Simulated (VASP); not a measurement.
# Mg2Si in VASP: a series of runs, part 2 of 2

VASP 6.6.1.

## 3. Work function, PBE

Input file INCAR:

```
PREC = Accurate ; ENCUT = 520
EDIFF = 1E-6 ; ISMEAR = 0
SIGMA = 0.03 ; LREAL = F
LASPH = T ; NELM = 80
ALGO = Normal ; ISIF = 2
LWAVE = F ; LCHARG = T
LDIPOL = T ; IDIPOL = 3
DIPOL = 0.5 0.5 0.500 ; GGA = PE
LELF = T ; LVHAR = T
LVACPOTAV = T
```

Input file KPOINTS:

```
Automatic mesh
0
Gamma
  2 2 1
```

Input file POSCAR:

```
Mg2Si                                   
1.0
    4.4967607000      0.0000000000      0.0000000000
   -2.2483804000      3.8943090000      0.0000000000
    0.0000000000      0.0000000000     30.5221313800
  Mg              Si            
    10     5
Direct
     0.0000000000000000    0.0000000000000000    0.2354892398363943
     0.3333330000000032    0.6666669999999968    0.2901465850941423
     0.6666669999999968    0.3333330000000032    0.3490282291473606
     0.0000000000000000    0.0000000000000000    0.4097696889815792
     0.3333330000000032    0.6666669999999968    0.4699397762371569
     0.6666669999999968    0.3333330000000032    0.5300569337628407
     0.0000000000000000    0.0000000000000000    0.5902303110184209
     0.3333330000000032    0.6666669999999968    0.6509717708526394
     0.6666669999999968    0.3333330000000032    0.7098534149058578
     0.0000000000000000    0.0000000000000000    0.7645107601636054
     0.6666669999999968    0.3333330000000032    0.2573435100551986
     0.3333330000000032    0.6666669999999968    0.3797877460532924
     0.0000000000000000    0.0000000000000000    0.5000000000000000
     0.6666669999999968    0.3333330000000032    0.6202122539467076
     0.3333330000000032    0.6666669999999968    0.7426531999448061
```

Potentials or basis: VASP PAW PBE potentials, release 64 (Mg, Si).

Launch:

```
cat potpaw_PBE.64/Mg/POTCAR potpaw_PBE.64/Si/POTCAR > POTCAR
mpirun -np 8 vasp_std > vasp.out
```

OUTCAR:

```text
PREC = Accurate
   ENCUT = 520
   EDIFF = 1E-6
   ISMEAR = 0
   LREAL = F
   LASPH = T
   NELM = 80
   ISIF = 2
   GGA = PE

 ion  position               nearest neighbor table
   1  0.000  0.000  0.235-  11 2.68  11 2.68  11 2.68   2 3.09   2 3.09   2 3.09
   2  0.333  0.667  0.290-  12 2.74  11 2.78  11 2.78  11 2.78   1 3.09   1 3.09   1 3.09   3 3.16
                             3 3.16   3 3.16
   3  0.667  0.333  0.349-  12 2.76  12 2.76  12 2.76  11 2.80   2 3.16   2 3.16   2 3.16   4 3.19
                             4 3.19   4 3.19
   4  0.000  0.000  0.410-  12 2.75  12 2.75  12 2.75  13 2.75   5 3.18   5 3.18   5 3.18   3 3.19
                             3 3.19   3 3.19
   5  0.333  0.667  0.470-  12 2.75  13 2.75  13 2.75  13 2.75   6 3.18   6 3.18   6 3.18   4 3.18
                             4 3.18   4 3.18
   6  0.667  0.333  0.530-  14 2.75  13 2.75  13 2.75  13 2.75   5 3.18   5 3.18   5 3.18   7 3.18
                             7 3.18   7 3.18
   7  0.000  0.000  0.590-  14 2.75  14 2.75  14 2.75  13 2.75   6 3.18   6 3.18   6 3.18   8 3.19
                             8 3.19   8 3.19
   8  0.333  0.667  0.651-  14 2.76  14 2.76  14 2.76  15 2.80   9 3.16   9 3.16   9 3.16   7 3.19
                             7 3.19   7 3.19
   9  0.667  0.333  0.710-  14 2.74  15 2.78  15 2.78  15 2.78  10 3.09  10 3.09  10 3.09   8 3.16
                             8 3.16   8 3.16
  10  0.000  0.000  0.765-  15 2.68  15 2.68  15 2.68   9 3.09   9 3.09   9 3.09
  11  0.667  0.333  0.257-   1 2.68   1 2.68   1 2.68   2 2.78   2 2.78   2 2.78   3 2.80
  12  0.333  0.667  0.380-   2 2.74   5 2.75   4 2.75   4 2.75   4 2.75   3 2.76   3 2.76   3 2.76

  13  0.000  0.000  0.500-   6 2.75   6 2.75   6 2.75   5 2.75   5 2.75   5 2.75   4 2.75   7 2.75

  14  0.667  0.333  0.620-   9 2.74   6 2.75   7 2.75   7 2.75   7 2.75   8 2.76   8 2.76   8 2.76

  15  0.333  0.667  0.743-  10 2.68  10 2.68  10 2.68   9 2.78   9 2.78   9 2.78   8 2.80

  LATTYP: Found a hexagonal cell.
 ALAT       =     4.4967607000
 C/A-ratio  =     6.7875818653

  Lattice vectors:

 A1 = (   4.4967607000,   0.0000000000,   0.0000000000)
 A2 = (  -2.2483804000,   3.8943090000,   0.0000000000)
 A3 = (   0.0000000000,   0.0000000000,  30.5221313800)

[... 182 lines left out ...]

 val. band max:        0.9428820566   @ k =   0.0000   0.0000   0.0000
 cond. band min:       1.2278689030   @ k =   0.5000  -0.0000   0.0000
 fundamental gap:      0.2849868464
 Fermi energy:         1.0848117342

 k-point     1 :       0.0000    0.0000    0.0000
  band No.  band energies     occupation
      1      -8.0500      2.00000
      2      -7.7913      2.00000
      3      -7.4544      2.00000
      4      -7.0631      2.00000
      5      -6.7812      2.00000
      6      -3.5098      2.00000
[... 24 lines left out ...]
     31       3.5876      0.00000
     32       3.5959      0.00000

 k-point     2 :       0.5000   -0.0000    0.0000
  band No.  band energies     occupation
      1      -6.6424      2.00000
      2      -6.5039      2.00000
      3      -6.3179      2.00000
      4      -6.0995      2.00000
      5      -6.0522      2.00000
      6      -3.7527      2.00000
[... 24 lines left out ...]
     31       3.7210      0.00000
     32       4.5014      0.00000

------------------------ aborting loop because EDIFF is reached ----------------------------------------

  FORCE on cell =-STRESS in cart. coord.  units (eV):
  Direction    XX          YY          ZZ          XY          YZ          ZX
  --------------------------------------------------------------------------------------
  -------------------------------------------------------------------------------------
  Total        3.5339887      3.5339887     -4.4251112     -0.0000000      0.0000000     -0.0000000
  in kB       10.5932861     10.5932861    -13.2644646     -0.0000001      0.0000000     -0.0000000
  external PRESSURE =       2.6407025 kB  Pullay stress =       0.0000000 kB

 VOLUME and BASIS-vectors are now :
 -----------------------------------------------------------------------------
  energy-cutoff  :      520.00
  volume of cell :      534.50
      direct lattice vectors                 reciprocal lattice vectors
     4.496760700  0.000000000  0.000000000     0.222382303  0.128392485  0.000000000
    -2.248380400  3.894309000  0.000000000     0.000000000  0.256784965  0.000000000
     0.000000000  0.000000000 30.522131380     0.000000000  0.000000000  0.032763112

 POSITION                                       TOTAL-FORCE (eV/Angst)
 -----------------------------------------------------------------------------------
      0.00000      0.00000      7.18763        -0.000000      0.000000      0.042709
     -0.00000      2.59621      8.85589         0.000000      0.000000     -0.034025
      2.24838      1.29810     10.65309        -0.000000      0.000000     -0.168977
      0.00000      0.00000     12.50704        -0.000000      0.000000      0.017937
     -0.00000      2.59621     14.34356        -0.000000     -0.000000     -0.064904
      2.24838      1.29810     16.17847        -0.000000      0.000000      0.064904
      0.00000      0.00000     18.01509        -0.000000     -0.000000     -0.017937
     -0.00000      2.59621     19.86905        -0.000000      0.000000      0.168977
      2.24838      1.29810     21.66624        -0.000000      0.000000      0.034025
      0.00000      0.00000     23.33450        -0.000000      0.000000     -0.042709
      2.24838      1.29810      7.85467         0.000000      0.000000      0.398891
     -0.00000      2.59621     11.59193         0.000000      0.000000     -0.025163
      0.00000      0.00000     15.26107        -0.000000      0.000000      0.000000
      2.24838      1.29810     18.93020         0.000000     -0.000000      0.025163
     -0.00000      2.59621     22.66736        -0.000000     -0.000000     -0.398891
 -----------------------------------------------------------------------------------
    total drift:                                0.000000     -0.000000      0.021541

  FREE ENERGIE OF THE ION-ELECTRON SYSTEM (eV)
  ---------------------------------------------------
  free  energy   TOTEN  =       -38.2669131649 eV

  energy  without entropy=      -38.2669131649  energy(sigma->0) =      -38.26691316

 vacuum level on the upper side and lower side of the slab         4.150         4.143
```

OSZICAR:

```text
N       E                     dE             d eps       ncg     rms          rms(c)
DAV:   1     0.105132180276E+03    0.10513E+03   -0.11949E+04   128   0.888E+02
DAV:   2    -0.308094864200E+02   -0.13594E+03   -0.12729E+03   176   0.132E+02
DAV:   3    -0.424376513843E+02   -0.11628E+02   -0.11369E+02   160   0.337E+01
[... 16 lines left out ...]
DAV:  20    -0.382668735428E+02   -0.20631E-04   -0.15869E-06   136   0.499E-03    0.158E-03
DAV:  21    -0.382669086397E+02   -0.35097E-04   -0.18037E-06   120   0.299E-03    0.471E-04
DAV:  22    -0.382669104151E+02   -0.17754E-05   -0.86450E-08   120   0.122E-03    0.280E-04
DAV:  23    -0.382669131040E+02   -0.26889E-05   -0.18031E-07   112   0.981E-04    0.131E-04
DAV:  24    -0.382669131649E+02   -0.60886E-07   -0.11345E-08   104   0.420E-04
   1 F= -.38266913E+02 E0= -.38266913E+02  d E =-.330111E-11
```

stdout:

```text
POSCAR found type information on POSCAR MgSi
 POSCAR found :  2 types and      15 ions
 scaLAPACK will be used
 -----------------------------------------------------------------------------
[... 34 lines left out ...]
|     Did not find any points to average over, which means that no vacuum     |
|     field-free region was found. Please increase the size of  your cell     |
|     in the dimension of the dipole correction to obtain accurate            |
|     workfunction values.                                                    |
|                                                                             |
 -----------------------------------------------------------------------------
```

It took 38 s on 8 MPI ranks of AMD EPYC 7R13 (Zen 3), shared host; peak memory 0.22 GiB.

What came out:

```yaml
Free_energy: -38.2669 eV
Largest_force: 0.399 eV/Å
Band_gap_on_the_k_mesh: 0.29 eV, indirect (least direct gap 1.07 eV)
Ionisation_potential_of_the_upper_face: 3.21 eV
```

Forces on the atoms (eV/Å):
```
Mg   0.000  0.000  0.043
Mg   0.000  0.000 -0.034
Mg   0.000  0.000 -0.169
Mg   0.000  0.000  0.018
Mg   0.000  0.000 -0.065
Mg   0.000  0.000  0.065
Mg   0.000  0.000 -0.018
Mg   0.000  0.000  0.169
Mg   0.000  0.000  0.034
Mg   0.000  0.000 -0.043
Si   0.000  0.000  0.399
Si   0.000  0.000 -0.025
Si   0.000  0.000  0.000
Si   0.000  0.000  0.025
Si   0.000  0.000 -0.399
```

Levels at points of the mesh, in eV from the valence-band top:
```csv
k point,band 16,band 17,band 18,band 19,band 20,band 21,band 22,band 23,band 24,band 25
"(0.00, 0.00, 0.00)",-0.31,-0.12,-0.12,0.00,0.00,1.28,1.39,1.52,1.73,1.82
"(0.50, 0.00, 0.00)",-1.40,-1.32,-1.05,-0.83,-0.78,0.29,0.57,0.57,0.91,1.10
```

Caveat: the k mesh is coarse (spacing up to 0.81 Å⁻¹), so the values aren't converged.
